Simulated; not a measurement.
TiSi3O8 on the sites of monoclinic HfO2 (relaxed group P2), relaxed with r2SCAN. Space group P2 (No. 3), monoclinic; conventional cell a = 4.219 Å, b = 5.116 Å, c = 4.599 Å, β = 91.9°, 8.27 Å³ an atom. Around Ti lie 6 O at 1.89–2.03 Å; around Si lie 6 O at 1.72–1.84 Å; around Si lie 6 O at 1.77–1.85 Å; around Si lie 6 O at 1.73–1.85 Å; around O lie 2 Si at 1.72–1.81 Å and 1 Ti at 1.89 Å; around O lie 2 Si at 1.78–1.85 Å and 1 Ti at 1.90 Å; around O lie 3 Si at 1.80–1.85 Å; around O lie 2 Si at 1.73–1.77 Å and 1 Ti at 2.03 Å.

```cif
data_structure
_symmetry_space_group_name_H-M 'P 1'
_symmetry_Int_Tables_number 1
_cell_length_a 4.5987
_cell_length_b 4.2191
_cell_length_c 5.1156
_cell_angle_alpha 90.000
_cell_angle_beta 90.000
_cell_angle_gamma 88.102
_cell_volume 99.20
loop_
_atom_site_label
_atom_site_type_symbol
_atom_site_fract_x
_atom_site_fract_y
_atom_site_fract_z
_atom_site_occupancy
Ti1 Ti 0.25000 0.50000 0.67501 1
Si1 Si 0.75000 0.00000 0.85333 1
Si2 Si 0.75000 0.50000 0.34129 1
Si3 Si 0.25000 0.00000 0.15838 1
O1 O 0.43364 0.79620 0.89075 1
O2 O 0.60237 0.26366 0.61127 1
O3 O 0.57519 0.23970 0.11458 1
O4 O 0.42475 0.73598 0.36939 1
O5 O 0.07525 0.26402 0.36939 1
O6 O 0.92481 0.76030 0.11458 1
O7 O 0.89763 0.73634 0.61127 1
O8 O 0.06636 0.20380 0.89075 1
```

The questions ask for values computed with a plane-wave code on this geometry. No spin polarisation. The prototype was imposed, so other structures may be more stable.

Problem. What gap does PBE give, and where are the band edges?

Solution. With PBE the valence top lies at Γ and the conduction bottom at B, 2.65 eV higher; the smallest vertical gap, at B–Γ (0.20 of the way from B), is 2.92 eV.

Problem. How does the gap change from PBE to r2SCAN (6×6×6)?

Solution. The r2SCAN gap is indirect, 3.06 eV (Γ to B), below the direct gap of 3.33 eV at B–Γ (0.20 of the way from B). The gap differs by +0.41 eV from PBE's.

Problem. How does the gap change from PBE to HSE06 (4×4×4)?

Solution. The HSE06 gap is indirect, 4.37 eV (Γ to B), below the direct gap of 4.68 eV at B–Γ (0.20 of the way from B). The gap differs by +1.72 eV from PBE's.

Problem. Estimate the gap with PBE0 on 4×4×4.

Solution. The PBE0 gap is indirect, 5.14 eV (Γ to B), below the direct gap of 5.45 eV at B–Γ (0.20 of the way from B). The gap differs by +2.49 eV from PBE's.

The meshes of the hybrids are coarse, so their gaps aren't converged to the digits shown.

Wall-clock times with 12 atoms in the input: PBE band structure, 9.9 s; r2SCAN single point, 15 s; r2SCAN relaxation, 24 s; PBE0 single point, 72 s; HSE06 single point, 76 s; PBE relaxation, 76 s. They ran on one NVIDIA H100 GPU, with 2 threads of AMD EPYC 7R13 (Zen 3). The times give a sense of scale, and aren't a controlled comparison. The hosts were shared, so the times are rough. The program was a development build.
